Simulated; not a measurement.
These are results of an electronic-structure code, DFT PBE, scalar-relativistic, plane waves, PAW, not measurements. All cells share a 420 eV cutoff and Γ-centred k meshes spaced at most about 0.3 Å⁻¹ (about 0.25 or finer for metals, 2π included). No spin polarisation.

Each guess is relaxed in cell and atoms at zero pressure, on a coarse mesh first where it starts far from rest and then on a converged one. The steps can't lower the symmetry of the start, but it can rise. Energies are static (0 K, no zero-point motion).

Two unrelaxed guesses for GaTePd3:

A.

```yaml
crystal:
  lattice:
    - [4.51762, 0.00000, 0.00000]
    - [0.00000, 4.51762, 0.00000]
    - [0.00000, 0.00000, 4.51762]
  atoms:
    - { symbol: Ga, position: [0.00000, 0.00000, 0.00000] }
    - { symbol: Te, position: [0.50000, 0.50000, 0.50000] }
    - { symbol: Pd, position: [0.00000, 0.50000, 0.00000] }
    - { symbol: Pd, position: [0.00000, 0.00000, 0.50000] }
    - { symbol: Pd, position: [0.50000, 0.00000, 0.00000] }
```

B.

```yaml
crystal:
  lattice:
    - [4.38671, 0.00000, 0.00000]
    - [0.00000, 4.38671, 0.00000]
    - [0.00000, 0.00000, 4.38671]
  atoms:
    - { symbol: Ga, position: [0.50000, 0.50000, 0.50000] }
    - { symbol: Te, position: [0.00000, 0.00000, 0.00000] }
    - { symbol: Pd, position: [0.00000, 0.50000, 0.50000] }
    - { symbol: Pd, position: [0.50000, 0.00000, 0.50000] }
    - { symbol: Pd, position: [0.50000, 0.50000, 0.00000] }
```

Question: Which guess leads to the lower structure, and by how much?

Answer: Both fall into one structure. A: Pm-3m at 18.4 Å³/atom → Pm-3m (antiperovskite type) at 20.4 Å³/atom; B: Pm-3m at 16.9 Å³/atom → Pm-3m (antiperovskite type) at 20.4 Å³/atom. Conventional cell: a = 4.675 Å. Around Ga lie 6 Pd at 2.34 Å; Te is surrounded by 12 Pd at 3.31 Å; Pd is surrounded by 2 Ga at 2.34 Å, 4 Te at 3.31 Å and 8 Pd at 3.31 Å.

```xyz
5
Lattice="4.6755 0.0000 0.0000 0.0000 4.6755 0.0000 0.0000 0.0000 4.6755" Properties=species:S:1:pos:R:3 pbc="T T T"
Ga    0.0000    0.0000    0.0000
Te    2.3377    2.3377    2.3377
Pd    0.0000    2.3377    0.0000
Pd    0.0000    0.0000    2.3377
Pd    2.3377    0.0000    0.0000
```

Ends held by symmetry can be saddle points. Even the lowest of the cells shown lies +0.07 eV/atom against the elements. Spin–orbit coupling, which can matter for Te, is left out. Some candidate types were left out of the draw beforehand, so a known form may be missing.
